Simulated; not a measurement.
All numbers below come from DFT PBE, scalar-relativistic, plane waves, PAW. Settings: cutoff 420 eV, Γ-centred meshes spaced at most about 0.3 Å⁻¹, and about 0.25 Å⁻¹ or finer for metals (2π included), Gaussian smearing. No spin polarisation.

Each guess is relaxed in cell and atoms at zero pressure, on a coarse mesh first where it starts far from rest and then on a converged one. The steps can't lower the symmetry of the start, but it can rise. Energies are static (0 K, no zero-point motion).

Two unrelaxed guesses for Al3SiNO:

A.

```yaml
crystal:
  lattice:
    - [4.80972, 0.00000, 0.00000]
    - [0.00000, 3.92093, 0.00000]
    - [-2.35120, 0.00000, 4.31638]
  atoms:
    - { symbol: Al, position: [0.32627, 0.00000, 0.65177] }
    - { symbol: Al, position: [0.67373, 0.00000, 0.34823] }
    - { symbol: Al, position: [0.50000, 0.50000, 0.50000] }
    - { symbol: Si, position: [0.50000, 0.50000, 0.00000] }
    - { symbol: N, position: [0.00000, 0.50000, 0.50000] }
    - { symbol: O, position: [0.00000, 0.00000, 0.00000] }
```

B.

```yaml
crystal:
  lattice:
    - [4.80972, 0.00000, 0.00000]
    - [0.00000, 3.92093, 0.00000]
    - [-2.35120, 0.00000, 4.31638]
  atoms:
    - { symbol: Al, position: [0.32627, 0.00000, 0.65177] }
    - { symbol: Al, position: [0.67373, 0.00000, 0.34823] }
    - { symbol: Al, position: [0.50000, 0.50000, 0.50000] }
    - { symbol: Si, position: [0.50000, 0.50000, 0.00000] }
    - { symbol: N, position: [0.00000, 0.00000, 0.00000] }
    - { symbol: O, position: [0.00000, 0.50000, 0.50000] }
```

Task: Where do they end, and which end is lower?

Result: A ends lower, by 0.44 eV/atom. A: P2/m at 13.6 Å³/atom → P2/m at 14.9 Å³/atom; B: P2/m at 13.6 Å³/atom → Pmmm at 14.8 Å³/atom. The shortest distance is 1.69 Å (Al–O) in the end of A and 1.66 Å (Al–O) in the end of B. End of A. Conventional cell: a = 5.315 Å, b = 2.828 Å, c = 6.493 Å, β = 114.0°. Around Al on a site of symmetry m lie 1 O at 1.69 Å, 2 N at 1.91 Å, 1 Al at 2.57 Å and 2 Si at 2.71 Å; around Si lie 6 Al at 2.66–2.71 Å and 2 Si at 2.83 Å; N is surrounded by 4 Al at 1.91 Å; O has 2 Al at 1.69 Å; 1 more site not described. End of B. Conventional cell: a = 3.323 Å, b = 5.088 Å, c = 5.251 Å. Around Al on a site of symmetry mm2 lie 2 N at 2.07 Å, 1 Al at 2.46 Å, 3 Al at 2.79–2.90 Å and 2 Si at 2.83 Å; Si has 2 Al at 2.63 Å, 4 Al at 2.83 Å, 4 N at 3.04 Å, 4 O at 3.11 Å and 2 Si at 3.32 Å; N is surrounded by 4 Al at 2.07 Å and 4 Si at 3.04 Å; O has 2 Al at 1.66 Å and 4 Si at 3.11 Å; 1 more site not described.

Ends held by symmetry can be saddle points.
